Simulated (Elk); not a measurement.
## Turning relativity up and down in Ir (bcc type)

```xyz
1
Lattice="-1.5129 1.5129 1.5129 1.5129 -1.5129 1.5129 1.5129 1.5129 -1.5129" Properties=species:S:1:pos:R:3 pbc="T T T"
Ir    0.0000    0.0000    0.0000
```

The cell is a prototype at a set volume, not relaxed; it needn't be the stable phase.

Computed with Elk 11.2.3 (with local patches); functional LDA, with spin–orbit coupling. Settings: a Γ-centred 18×18×18 k mesh, Fermi–Dirac smearing of 0.082 eV, R·Kmax = 7.5, lmax = 8, sphere radii Ir 2.35 bohr, no spin polarisation. Methods: all-electron APW+lo with Dirac cores.

Elk adds spin–orbit coupling in a second variation, which leaves splittings of heavy p states low (gaps of thallium halides came out 0.2 eV above those of Dirac's equation). Elk's basis wasn't converged run by run.

The speed of light is multiplied by the factor in the first column at a fixed cell: 100 is the non-relativistic limit, and factors under 1 make relativity stronger than in nature. Core levels are depths below the Fermi level (valence top where gapped); d and s states are counted within 12 eV under the Fermi level.

| c/c0 | N(EF), interpolated DOS (states/eV/atom) | Ir 5s (eV) | Ir 4p splitting (eV) | centre of filled d (eV) | filled s in the sphere (e) | sphere electrons − Z, Ir |
| --- | --- | --- | --- | --- | --- | --- |
| 1 | 2.01 | 92.7 | 84.45 | -3.47 | 0.42 | -1.999 |
| 2 | 1.83 | 75.9 | 17.41 | -3.25 | 0.31 | -1.918 |
| 5 | 1.74 | 72.2 | 2.65 | -3.21 | ? | ? |
| 100 | 1.71 | 71.5 | 0.01 | -3.21 | 0.28 | -1.885 |

Task: Fill in "sphere electrons − Z, Ir" for the row "5".

Result: -1.891.

Task: Fill in "filled s in the sphere (e)" for the row "5".

Result: 0.29.

Run times: 4 timed runs behind this needed 2.7 to 2.8 min of wall time each, on one thread of Arm Neoverse V1. Launch command: `OMP_NUM_THREADS=1 elk`. The hosts were shared with other jobs.
